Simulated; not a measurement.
# GeI2: the cost of one run

Method: DFT, PBE, plane-wave PAW, default files, scalar-relativistic, as far as a step names no other.

The COD entry's cell or inner coordinates are ideal or old and differ from later refinements, so a difference from it is no clean test against experiment.

1 further run of the same task is left out (it didn't finish).

### Step 1. The system as given

Symmetry: P-3m1, No. 164, trigonal system. Conventional cell: a = 4.130 Å, b = 4.130 Å, c = 6.790 Å, α = 90.00°, β = 90.00°, γ = 120.00°. Around Ge (site symmetry -3m) lie 6 I at 2.98 Å. I (site symmetry 3m) is surrounded by 3 Ge at 2.98 Å.

Coordinates:

```
Ge I
1.0
     4.13000    0.00000    0.00000
    -2.06500    3.57668    0.00000
     0.00000    0.00000    6.79000
Ge I
1 2
Direct
  0.00000 0.00000 0.00000
  0.33333 0.66667 0.26212
  0.66667 0.33333 0.73788
```

The earlier run gave: gap on the mesh 1.87 eV, largest force 0.001 eV/Å, pressure 2.7 GPa.

Site by site (atoms counted from 1):

| site | atoms | first shell | V_zz (10²¹ V/m²) | η | C_Q (MHz) |
| --- | --- | --- | --- | --- | --- |
| Ge | 1 | 6 I at 2.98 Å | 0.31 | 0.00 | -1.46 (⁷³Ge) |
| I | 2, 3 | 3 Ge at 2.98 Å | 4.65 | 0.00 | -77.4 (¹²⁷I) |

C_Q = eQV_zz/h, which is 24.18 MHz for Q = 1 b and V_zz = 10²¹ V/m²; η = (V_xx − V_yy)/V_zz. Quadrupole moments are those of Pyykkö's year-2017 table.

### Step 2. Trying other settings (hamiltonian.pseudopotentials = kind: paw_fr, magnetization changed, scf.lower_state_search = standard)

Contents of input.yaml:

```yaml
crystal:
  lattice:
    - [4.1299978706, 0.0, 0.0]
    - [-2.0649989353, 3.5766830735, 0.0]
    - [0.0, 0.0, 6.79]
  atoms:
    - { symbol: Ge, position: [0.0, 0.0, 0.0] }
    - { symbol: I, position: [0.3333333333, 0.6666666667, 0.2621241944] }
    - { symbol: I, position: [0.6666666667, 0.3333333333, 0.7378758056] }
kpoints:
  mp_grid: { grid: [8, 8, 4] }
scf:
  occupations: { method: fermi_dirac, width: 0.02 }
  lower_state_search: standard
hamiltonian:
  xc: pbe
  pseudopotentials: { kind: paw_fr }
output:
  forces: true
  stress: true
  populations: true
  efg:
    quadrupole_moments_barn: { Ge: -0.196, I: -0.68822 }
    contact_densities: true
magnetization:
  noncollinear: true
  spin_orbit: true
```

Launch:

```bash
$ dft run input.yaml --threads 1 --pin off --max-ram 3072MiB --backend cpu --events-out ev --progress --plain --runs-dir out
```

**Question.** How long does this run take on 1 thread of an x86-64 CPU, shared host, and how much memory does it need?

About 27 s, with a peak of 0.88 GiB.
